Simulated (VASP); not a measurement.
# SiC: supercell bands unfolded

SiC, F-43m (no. 216), 16 atoms in the cell. PBE, bands of a supercell unfolded onto the primitive cell; PAW potentials Si, C (PBE set).

## Input

INCAR.step1:
```
SYSTEM = SiC
ALGO = Normal
EDIFF = 1E-6
ENCUT = 450
GGA = PE
ISMEAR = 0
KPAR = 2
LASPH = .TRUE.
LCHARG = .FALSE.
LREAL = .FALSE.
LWAVE = .FALSE.
NBANDS = 11
NELM = 120
PREC = Accurate
SIGMA = 0.02
```

INCAR.step2:
```
SYSTEM = SiC
ALGO = Normal
EDIFF = 1E-6
ENCUT = 450
GGA = PE
ISMEAR = 0
LASPH = .TRUE.
LCHARG = .FALSE.
LREAL = Auto
LWAVE = .TRUE.
NBANDS = 46
NCORE = 4
NELM = 120
PREC = Accurate
SIGMA = 0.02
```

INCAR.step3, as INCAR.step2 but for:
```
- LWAVE = .TRUE.
- NCORE = 4
- NELM = 120
+ ISTART = 1
+ LKPROJ = .TRUE.
+ LWAVE = .FALSE.
+ NELM = 3
+ NPAR = 1
```

KPOINTS.step1:
```
k-points
0
Gamma
  6 6 6
```

KPOINTS.step2:
```
k-points
0
Gamma
  3 3 3
```

POSCAR.prim:
```
SiC
1.0
    0.0000000000      2.1790000000      2.1790000000
    2.1790000000      0.0000000000      2.1790000000
    2.1790000000      2.1790000000      0.0000000000
Si C
1 1
Direct
    0.0000000000      0.0000000000      0.0000000000
    0.7500000000      0.7500000000      0.7500000000
```

POSCAR.step1:
```
SiC
1.0
    0.0000000000      2.1790000000      2.1790000000
    2.1790000000      0.0000000000      2.1790000000
    2.1790000000      2.1790000000      0.0000000000
Si C
1 1
Direct
    0.0000000000      0.0000000000      0.0000000000
    0.7500000000      0.7500000000      0.7500000000
```

POSCAR.step2:
```
SiC
1.0
    0.0000000000      4.3580000000      4.3580000000
    4.3580000000      0.0000000000      4.3580000000
    4.3580000000      4.3580000000      0.0000000000
Si C
8 8
Direct
    0.0000000000      0.0000000000      0.0000000000
    0.0000000000      0.0000000000      0.5000000000
    0.0000000000      0.5000000000      0.0000000000
    0.0000000000      0.5000000000      0.5000000000
    0.5000000000      0.0000000000      0.0000000000
    0.5000000000      0.0000000000      0.5000000000
    0.5000000000      0.5000000000      0.0000000000
    0.5000000000      0.5000000000      0.5000000000
    0.3750000000      0.3750000000      0.3750000000
    0.3750000000      0.3750000000      0.8750000000
    0.3750000000      0.8750000000      0.3750000000
    0.3750000000      0.8750000000      0.8750000000
    0.8750000000      0.3750000000      0.3750000000
    0.8750000000      0.3750000000      0.8750000000
    0.8750000000      0.8750000000      0.3750000000
    0.8750000000      0.8750000000      0.8750000000
```

Commands (each step's output is kept before the next begins):
```
cat potpaw_PBE.64/Si/POTCAR potpaw_PBE.64/C/POTCAR > POTCAR
cp INCAR.step1 INCAR
cp KPOINTS.step1 KPOINTS
cp POSCAR.step1 POSCAR
mpirun -np 4 vasp_std > vasp.out
rm WAVECAR CHG
cp INCAR.step2 INCAR
cp KPOINTS.step2 KPOINTS
cp POSCAR.step2 POSCAR
mpirun -np 4 vasp_std > vasp.out
cp INCAR.step3 INCAR
mpirun -np 1 vasp_std > vasp.out
```

## Result

- Gap after unfolding (eV): 1.35
- Smallest direct gap after unfolding (eV): 4.54
- Mean change of the direct gaps against the primitive cell (eV): 0.000

Levels next to the gap by k point of the primitive cell, with the weight of each level there (of the pseudo-orbitals, which aren't normalised, so it needn't be 1 for a state of one k point):

| k point | Highest filled (eV) | Weight | Lowest empty (eV) | Weight | Gap there in the primitive cell (eV) |
|---|---|---|---|---|---|
| (-0.5, -0.5, 0) | 4.93 | 0.98 | 9.47 | 1.02 | 4.54 |
| (-0.333, -0.333, 0) | 5.51 | 0.98 | 10.75 | 1.03 |  |
| (-0.333, -0.5, 0) | 5.34 | 0.98 | 10.84 | 1.02 |  |
| (0.333, -0.333, 0) | 5.94 | 0.97 | 11.93 | 1.03 |  |
| (0, 0, 0) | 8.11 | 0.95 | 14.35 | 1.10 | 6.23 |
| (-0.5, 0, 0) | 7.06 | 0.96 | 13.54 | 1.11 | 6.48 |
| (-0.333, 0, 0) | 7.27 | 0.96 | 13.80 | 1.11 |  |
| (0.167, -0.5, 0) | 6.36 | 0.97 | 12.95 | 1.03 |  |
| (0.167, 0.167, 0) | 7.01 | 0.97 | 13.65 | 1.05 | 6.65 |
| (0.333, 0.167, 0) | 6.37 | 0.97 | 13.02 | 1.03 | 6.65 |
| (0.167, 0, 0) | 7.78 | 0.96 | 14.45 | 1.08 | 6.67 |
| (-0.333, 0.167, 0) | 6.96 | 0.97 | 13.80 | 1.04 | 6.84 |
| (0.333, 0.167, -0.5) | 5.69 | 0.98 | 13.01 | 1.00 |  |
| (-0.167, 0.167, 0) | 7.74 | 0.96 | 15.14 | 1.04 | 7.41 |
| (-0.167, 0.167, -0.5) | 4.99 | 0.98 | 13.23 | 0.99 |  |
| (-0.333, 0.167, -0.5) | 3.73 | 0.99 | 12.10 | 0.99 |  |

VASP 6.6.1 took 15 s on 4 cores (Intel Xeon 6975P-C (Granite Rapids)), a shared host.
